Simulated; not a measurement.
# Y4S3F4: input and output

input.yaml

```yaml
crystal:
  lattice:
    - [4.061837, -0.027901, 0.071558]
    - [-2.055082, 3.29728, 0.021519]
    - [0.294444, 0.27224, 16.188768]
  atoms:
    - { symbol: "Y", position: [0.341256, 0.669525, 0.24854] }
    - { symbol: "Y", position: [0.66826, 0.332369, 0.745732] }
    - { symbol: F, position: [0.338058, 0.65732, 0.752131] }
    - { symbol: F, position: [0.666694, 0.338989, 0.246703] }
    - { symbol: S, position: [0.323133, 0.664825, 0.085583] }
    - { symbol: S, position: [0.649025, 0.314618, 0.58508] }
    - { symbol: S, position: [0.66172, 0.327236, 0.913781] }
    - { symbol: F, position: [0.008727, 0.003461, 0.249528] }
    - { symbol: F, position: [0.992976, 0.998525, 0.748548] }
    - { symbol: "Y", position: [0.004034, 0.006996, 0.001344] }
    - { symbol: "Y", position: [0.99517, 0.993259, 0.502083] }
kpoints:
  mp_grid: { grid: [5, 6, 2], shift: [0.0, 0.0, 0.0] }
magnetization:
  spin_polarized: false
scf:
  occupations: { method: cold, width: 0.2436 }
  lower_state_search: "off"
  max_iter: 200
hamiltonian:
  pseudopotentials: { kind: paw }
  xc: pbesol
basis:
  ecutwfc: 420
  fft_grid_basis: typed
output:
  forces: true
  stress: true
  eigenvalues: true
  bader: true
  populations: true
  elf: true
  write_potential: true
  volumetric_format: npy
  dos:
    e_range: [-12, 8]
    de: 0.05
    projected: { site_lists: { F: [F], S: [S], "Y": ["Y"] } }
checkpoint:
  read: saved_state
```

The saved state is an earlier solution for the same cell, perhaps on another mesh. 

Parts of the output:

```
Pseudopotentials: kind: paw
Pseudopotential: Y, paw, valence charge 11, recommended cutoff 420 eV (normal), Y.paw
Pseudopotential: F, paw, valence charge 7, recommended cutoff 420 eV (normal), F.paw
Pseudopotential: S, paw, valence charge 6, recommended cutoff 420 eV (normal), S.paw
Functional definition: PBEsol
  exchange = pbesol_x
  correlation = pbesol_c
Crystal: 11 atoms, lattice volume = 215.755 Å³
Basis set: ecut = 420 eV, 4233 PW (Γ), exchange–correlation on 60×54×240 points (8 copies of the dense FFT grid, shifted against one another)
Bands: 56, of which v1, the nominal top of the filled ones, is band 45 counted from 1 (44 counted from 0)
Symmetry: 1 space group operations
Space group: P1 (ITA 1), of the structure as read, at distance tolerance 6.0e-5 Å
k-points: 32 of 60 (time reversal used)
Initial density: read from a saved state, or passed on in memory by an earlier SCF of this step, an earlier step, the calling program or the single point that the run made first
Functional: x = pbesol(κ = 0.804, μ = 0.1235), c = pbesol(β = 0.046)
SCF iter   1: F=—  Δρ=5.44e-4  dr2=2.29e-3
SCF iter   2: F=—  S|Δr|=    0.00e0  Δρ=3.12e-4  dr2=1.59e-3
SCF iter   3: F=—  S|Δr|=    0.00e0  Δρ=2.75e-4  dr2=6.80e-4
SCF iter   4: F=—  S|Δr|=    0.00e0  Δρ=1.60e-4  dr2=2.67e-4
SCF iter   5: F=—  S|Δr|=    0.00e0  Δρ=5.63e-5  dr2=6.53e-5
SCF iter   6: F=—  S|Δr|=    0.00e0  Δρ=6.13e-5  dr2=2.74e-5
SCF iter   7: F=—  S|Δr|=    0.00e0  Δρ=3.75e-5  dr2=1.29e-5
SCF iter   8: F=—  S|Δr|=    0.00e0  Δρ=1.72e-5  dr2=2.70e-6
SCF iter   9: F=—  S|Δr|=    0.00e0  Δρ=5.19e-6  dr2=2.00e-7
SCF iter  10: F=-21056.3187 eV  S|Δr|=    0.00e0  Δρ=2.34e-6  dr2=2.48e-8
Free energy (F): -21056.3187 eV
Harris-Foulkes:  -21056.3187 eV  (|F-HF|=1.04e-8)
Internal energy: -21056.3144 eV  (E = F + TS)
E sigma→0 (E₀):  -21056.3173 eV
Entropy (-TS):   -0.0044 eV (-0.397 meV/atom)
Fermi energy:    8.9763 eV
Step filling:    the computed levels leave a gap of 0.0552 eV = 0.2 smearing widths at the electron count; against every level under it full and every level over it empty, smearing changes F+E_penalty+E_count by +3.840 meV and its σ→0 estimate by +5.294 meV
--- Forces (eV/Å), atoms counted from 1 ---
  atom   1  Y     -0.0840     0.0861     0.7697
  atom   2  Y      0.0334    -0.1076     1.0520
  atom   3  F     -0.6222     0.5060    -0.1098
  atom   4  F      0.4305    -0.2925    -0.0805
  atom   5  S     -0.1659     0.2006     0.5849
  atom   6  S      0.0235    -0.4514    -0.5170
  atom   7  S      0.3444     0.1212    -0.2357
  atom   8  F     -0.3932     0.1780     0.0966
  atom   9  F      0.6085    -0.3654    -0.2209
  atom  10  Y     -0.1616    -0.3169    -0.5716
  atom  11  Y     -0.0134     0.4420    -0.7677
--- Stress (GPa, compression-positive) ---
        1.8880       1.2681      -0.8839
        1.2681      10.4855      -0.5424
       -0.8839      -0.5424       3.4986
  P = ⅓ Tr σ = 5.2907 GPa (52.907 kbar)
--- Löwdin populations: 11 sites ---
  site symbol       q [e]
     0      Y      9.9253
     1      Y      9.8707
     2      F      7.4139
     3      F      7.4107
     4      S      6.4148
     5      S      6.3895
     6      S      6.4201
     7      F      7.4097
     8      F      7.4120
     9      Y     10.3604
    10      Y     10.5884
  spilling = 0.0043 (of n_electrons = 90.0000)
--- Bader charges: 11 sites ---
  site symbol  charge [e]  shift [e]
     0      Y      2.1091     0.0001
     1      Y      2.2156     0.0001
     2      F     -0.7854     0.0001
     3      F     -0.8100     0.0001
     4      S     -1.2817     0.0001
     5      S     -1.4055     0.0001
     6      S     -1.2741     0.0001
     7      F     -0.8157     0.0000
     8      F     -0.7914     0.0000
     9      Y      1.9060     0.0001
    10      Y      0.9331     0.0001
```

Origin: a cell with a point defect, so it need not be a known compound. Caveats: the k mesh is coarse if the cell is a metal; wide smearing.

The run behind this (11 atoms in its input) took 1.8 min of wall time on 2 threads (processor not recorded). The program was a development build.
